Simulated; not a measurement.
These are results of DFT PBE, scalar-relativistic, plane waves, PAW, and for the lanthanide a 4f-in-core norm-conserving potential, in the program, not measurements. Settings: cutoff 660 eV, Γ-centred meshes spaced at most about 0.3 Å⁻¹, and about 0.25 Å⁻¹ or finer for metals (2π included), Gaussian smearing. No spin polarisation in the final relaxations.

Temperature and zero-point effects are left out. All come from trial cells, and lower structures may exist.

**Question.** Which of these relaxed structures of NaPr is the lowest in energy?
A.

```
Na Pr
1.0
     3.44506    0.00000    0.00000
     0.00000    3.44506    0.00000
     0.00000    0.00000    6.03073
Na Pr
1 1
Direct
  0.00000 0.00000 0.00000
  0.50000 0.50000 0.50000
```

B.

```
Na Pr
1.0
     0.00000    3.32383    3.32383
     3.32383    0.00000    3.32383
     3.32383    3.32383    0.00000
Na Pr
1 1
Direct
  0.00000 0.00000 0.00000
  0.50000 0.50000 0.50000
```

C.

```
Na Pr
1.0
     4.11689    0.00000    0.00000
     0.00000    4.11689    0.00000
     0.00000    0.00000    4.11689
Na Pr
1 1
Cartesian
  2.0584 2.0584 2.0584
  0.0000 0.0000 0.0000
```

**Answer.** A. It has space group P4/mmm (No. 123); the next, C, with the caesium chloride type, space group Pm-3m (No. 221), lies 98 meV/atom higher. Counting all near atoms (those within 1.25 times the shortest distance at each site; a plus sign parts nearer from farther groups), the lowest has Na 4+8, Pr 4+8 and the next has Na 8+6, Pr 8+6. Even the lowest lies +0.26 eV/atom against the elements.

Cells relaxed within their symmetry can be saddle points. Some structure types and database cells were kept out of the candidates from the start, so a known form may be missing.

The lanthanide is trivalent by construction, without f bands, f moments or other valences. The reference runs of the other elements, and any phases without the lanthanide, used 420 eV, which shifts energies against them by under 10 meV/atom. The lanthanide's reference is the lowest of its hcp, dhcp and fcc cells.

Cost: 3 of the runs behind this (PBE cell relaxation; inputs of 2 atoms) took 92 s to 4.2 min of wall time each, on one thread of AMD EPYC (Zen 3). Launch command: `dft run input.yaml --threads 1 --pin off --max-ram 2560MiB --backend cpu --events-out ev --progress --plain --runs-dir out`. The hosts were shared with other jobs. The program was a development build.
